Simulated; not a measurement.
**YbO from a semilocal functional to hybrids**

```cif
data_structure
_symmetry_space_group_name_H-M 'Fm-3m'
_symmetry_Int_Tables_number 225
_cell_length_a 4.8600
_cell_length_b 4.8600
_cell_length_c 4.8600
_cell_angle_alpha 90.000
_cell_angle_beta 90.000
_cell_angle_gamma 90.000
_cell_volume 114.79
loop_
_atom_site_label
_atom_site_type_symbol
_atom_site_symmetry_multiplicity
_atom_site_Wyckoff_symbol
_atom_site_fract_x
_atom_site_fract_y
_atom_site_fract_z
_atom_site_occupancy
Yb1 Yb 4 b 0.50000 0.00000 0.00000 1
O1 O 4 a 0.00000 0.00000 0.00000 1
```

All runs: unnamed code, plane waves and PAW, scalar-relativistic (no spin–orbit coupling), 6×6×6 k-mesh, Gaussian smearing of 0.05 eV, no spin polarisation. Semilocal reference PBE: gap zero (metallic on this mesh), pressure -2.6 GPa. The hybrids carry no U.

(1) What gap and pressure does PBE0-type hybrid with an exact-exchange fraction of 0.3 give at this geometry?

(2) And the other functionals?

## Answers

(1) Gap 2.22 eV, pressure 1.6 GPa.

(2) 
| functional | gap | pressure (GPa) | cutoff (eV) | core-seconds |
| --- | --- | --- | --- | --- |
| HSE06-type hybrid with a screening parameter of 0.6 Å⁻¹ | 0.13 eV | 0.8 | 420 | 36 |
| wPBEh | 0.84 eV | 1.4 | 420 | 40 |
| PBE0 + D4 | 1.59 eV | -1.8 | 420 | 41 |
| PBE0 | 1.59 eV | 1.2 | 420 | 38 |
| PBE0-type hybrid with an exact-exchange fraction of 0.3 | 2.22 eV | 1.6 | 420 | 40 |

In the PBE0 form, going from an exact-exchange fraction of 0.25 to 0.30 opens the gap by 0.63 eV, or 1.25 eV for each tenth. wPBEh has the same quarter of exact exchange as PBE0 but screens its long-range part, and its gap is 0.75 eV narrower. On shared hosts the hybrid runs at the reference's cutoff took roughly 28 to 32 times the core time of the semilocal one on the same mesh, with some more bands.

Caveats: core times come from shared hosts and scatter; gaps are read on a coarse mesh; stress loosely converged; the cell was built on a prototype listed for this compound, which may not be its ambient form.

Hardware for the timed runs behind this: 4 threads of Arm Neoverse V1. The machines were shared with other jobs. The program was a development build.
